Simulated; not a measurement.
# Sc started on a Si site next to a N vacancy in β-Si3N4, 41 atoms, charge +1

Level of theory: DFT, PBEsol, PAW, plane waves.

Command (of this form; memory limits and the device number are left out):

```sh
dft run in.yaml --threads 8 --pin off --runs-dir r --events-out ev --progress --plain --backend cuda
```

The input less its lattice and atoms (starting moments on atoms near the defect: 1 μB in all):

```yaml
crystal:
  symmetry: { detect: false }
kpoints:
  mp_grid: { grid: [1, 1, 1], shift: [0.25, 0.25, 0.25] }
hamiltonian:
  xc: pbesol
total_charge: 1
magnetization:
  spin_polarized: true
scf:
  occupations: { method: fermi_dirac, width: 0.01 }
relax:
  f_tol: 0.03
  max_steps: 80
  escape_saddle: false
  adjacent_minimum: "off"
output:
  forces: true
  eigenvalues: true
  populations: true
  charged_corrections: { epsilon: 8 }
```

Start:

```xyz
41
Lattice="7.6247 0.0000 0.0000 -3.8124 6.6032 0.0000 0.0000 0.0000 8.7313" Properties=species:S:1:pos:R:3 pbc="T T T"
Si   -1.6048    5.0877    0.7538
Si   -1.6022    5.0701    3.6253
Si   -1.5964    5.0777    6.5107
Si    0.2179    2.6577    0.7207
Si    0.2356    2.6688    6.5323
Si    1.4253    5.4435    0.7358
Si    1.3420    5.4455    3.6402
Si    1.3720    5.4264    6.5397
Si    5.3932    1.5453    2.1885
Si    5.4114    1.5436    5.0903
Si    5.4035    1.5398    8.0073
Si    3.5841    3.9104    2.1897
Si    3.6071    3.9083    5.0817
Si    3.6236    3.9102    8.0347
Si    2.4669    1.1394    2.2110
Si    2.4437    1.1384    5.1013
Si    2.4291    1.1163    7.9889
Sc    0.2221    2.6546    3.6532
N     0.0100    4.3943    0.7295
N     0.0103    4.3952    6.5348
N     3.8100    2.1593    2.1785
N     3.8092    2.1786    5.0993
N     3.8143    2.2004    8.0035
N     2.4147    0.1838    0.7321
N     2.4032    0.1871    3.6316
N     2.4183    0.2362    6.5345
N     6.2626    1.9759    0.7433
N     6.2520    1.9530    3.6409
N     6.2959    1.9575    6.5896
N     2.7926    4.4439    0.7132
N     2.7362    4.4217    3.6287
N     2.7824    4.4023    6.5143
N     1.4107    6.4068    2.1944
N     1.4578    6.3962    5.0578
N     1.3644    6.4176    8.0216
N    -2.4443    4.6069    2.1767
N    -2.4539    4.6005    5.0705
N    -2.4284    4.6335    7.9778
N     1.0208    2.1985    2.2194
N     0.9967    2.1483    5.1190
N     1.0224    2.1380    8.0264
```

Steps:

```json
{"step": "start", "energy less the first (eV)": "0.000", "largest force component (eV/Å)": "8.352"}
{"step": "1", "energy less the first (eV)": "-2.883", "largest force component (eV/Å)": "3.469"}
{"step": "2", "energy less the first (eV)": "-3.968", "largest force component (eV/Å)": "0.706"}
{"step": "3", "energy less the first (eV)": "-4.087", "largest force component (eV/Å)": "0.577"}
{"step": "4", "energy less the first (eV)": "-4.146", "largest force component (eV/Å)": "0.134"}
{"step": "5", "energy less the first (eV)": "-4.153", "largest force component (eV/Å)": "0.095"}
{"step": "6", "energy less the first (eV)": "-4.155", "largest force component (eV/Å)": "0.081"}
{"step": "7", "energy less the first (eV)": "-4.159", "largest force component (eV/Å)": "0.086"}
{"step": "8", "energy less the first (eV)": "-4.173", "largest force component (eV/Å)": "0.366"}
{"step": "9", "energy less the first (eV)": "-4.179", "largest force component (eV/Å)": "0.629"}
{"step": "10", "energy less the first (eV)": "-4.242", "largest force component (eV/Å)": "0.843"}
{"step": "11", "energy less the first (eV)": "-4.294", "largest force component (eV/Å)": "0.398"}
{"step": "12", "energy less the first (eV)": "-4.416", "largest force component (eV/Å)": "0.544"}
{"step": "13", "energy less the first (eV)": "-4.466", "largest force component (eV/Å)": "0.732"}
{"step": "14", "energy less the first (eV)": "-4.508", "largest force component (eV/Å)": "0.119"}
{"step": "15", "energy less the first (eV)": "-4.509", "largest force component (eV/Å)": "0.114"}
{"step": "16", "energy less the first (eV)": "-4.513", "largest force component (eV/Å)": "0.050"}
{"step": "17", "energy less the first (eV)": "-4.513", "largest force component (eV/Å)": "0.021"}
```

A structure on the way, about -3.97 eV from the start:

```xyz
41
Lattice="7.6247 0.0000 0.0000 -3.8124 6.6032 0.0000 0.0000 0.0000 8.7313" Properties=species:S:1:pos:R:3 pbc="T T T"
Si   -1.6063    5.0259    0.7357
Si   -1.7440    5.1429    3.6349
Si   -1.6084    5.0188    6.5563
Si    0.2404    2.6020    0.6977
Si    0.2451    2.6019    6.5647
Si    1.3702    5.4344    0.7264
Si    1.4413    5.6164    3.6397
Si    1.3656    5.4322    6.5552
Si    5.4244    1.5723    2.1812
Si    5.4269    1.5708    5.0901
Si    5.4074    1.5038    7.9982
Si    3.5274    3.8865    2.1697
Si    3.5392    3.8888    5.1217
Si    3.5914    3.8835    8.0112
Si    2.4845    1.1221    2.1337
Si    2.4819    1.1203    5.1454
Si    2.4583    1.0962    8.0045
Sc    0.3200    3.0183    3.6195
N    -0.0001    4.3385    0.8594
N     0.0003    4.3419    6.4391
N     3.8196    2.1997    2.1540
N     3.8207    2.1980    5.1170
N     3.8147    2.1763    8.0055
N     2.4501    0.1297    0.7157
N     2.3955    0.2153    3.6352
N     2.4706    0.1298    6.5620
N     6.2640    1.9561    0.7190
N     6.2010    2.0347    3.6374
N     6.2637    1.9566    6.5582
N     2.7712    4.4237    0.7151
N     2.6711    4.3741    3.6417
N     2.7657    4.4145    6.5645
N     1.4163    6.4382    2.1483
N     1.4148    6.4382    5.1327
N     1.3518    6.3710    8.0051
N    -2.5132    4.6323    2.1840
N    -2.5056    4.6408    5.0940
N    -2.4324    4.5633    8.0052
N     1.1362    2.1380    2.0654
N     1.1283    2.1364    5.1952
N     1.0624    2.1347    8.0029
```

End:

```xyz
41
Lattice="7.6247 0.0000 0.0000 -3.8124 6.6032 0.0000 0.0000 0.0000 8.7313" Properties=species:S:1:pos:R:3 pbc="T T T"
Si   -1.6116    5.0270    0.7269
Si   -1.7403    5.1220    3.6374
Si   -1.6117    5.0279    6.5505
Si    0.2280    2.6073    0.7142
Si    0.2275    2.6069    6.5627
Si    1.3430    5.3990    0.7228
Si    2.0992    6.1661    3.6390
Si    1.3427    5.3993    6.5558
Si    5.3622    1.5336    2.1163
Si    5.3617    1.5332    5.1610
Si    5.3870    1.4894    8.0043
Si    3.5328    3.8999    2.1626
Si    3.5339    3.9004    5.1139
Si    3.5842    3.8873    8.0041
Si    2.4346    1.1223    2.1583
Si    2.4338    1.1235    5.1185
Si    2.4313    1.1043    8.0043
Sc    0.2618    3.0569    3.6373
N    -0.0236    4.3297    0.8462
N    -0.0241    4.3297    6.4351
N     3.7934    2.2072    2.2096
N     3.7932    2.2078    5.0674
N     3.7974    2.1704    8.0043
N     2.4427    0.1418    0.7252
N     2.3932    0.1915    3.6385
N     2.4425    0.1428    6.5519
N     6.2375    1.9726    0.7076
N     6.2595    1.5027    3.6391
N     6.2371    1.9721    6.5697
N     2.7624    4.4080    0.7127
N     2.7550    4.5389    3.6389
N     2.7624    4.4078    6.5645
N     1.3828    6.4014    2.1092
N     1.3810    6.4011    5.1683
N     1.3460    6.3505    8.0051
N    -2.4960    4.6006    2.1758
N    -2.4939    4.6010    5.1000
N    -2.4432    4.5808    8.0040
N     1.1033    2.1650    2.0919
N     1.1019    2.1661    5.1838
N     1.0214    2.1234    8.0041
```

Self-consistency was reached.

Time: 35 s of wall time on one NVIDIA GB300 with 8 processor threads, on a host shared with other runs; peak host memory 1.9 GiB.

Q: How much energy did the relaxation gain, and which atom moved most?

A: 4.51 eV in 17 steps, from a start with small random displacements; atom 7 (Si) moved 1.05 Å, the median atom 0.06 Å (drift of the whole cell removed).

The moment started at 1 μB and ended at 1.0 μB; no other spin state is shown. The one k point has no symmetry partners, which can distort the end along one axis.
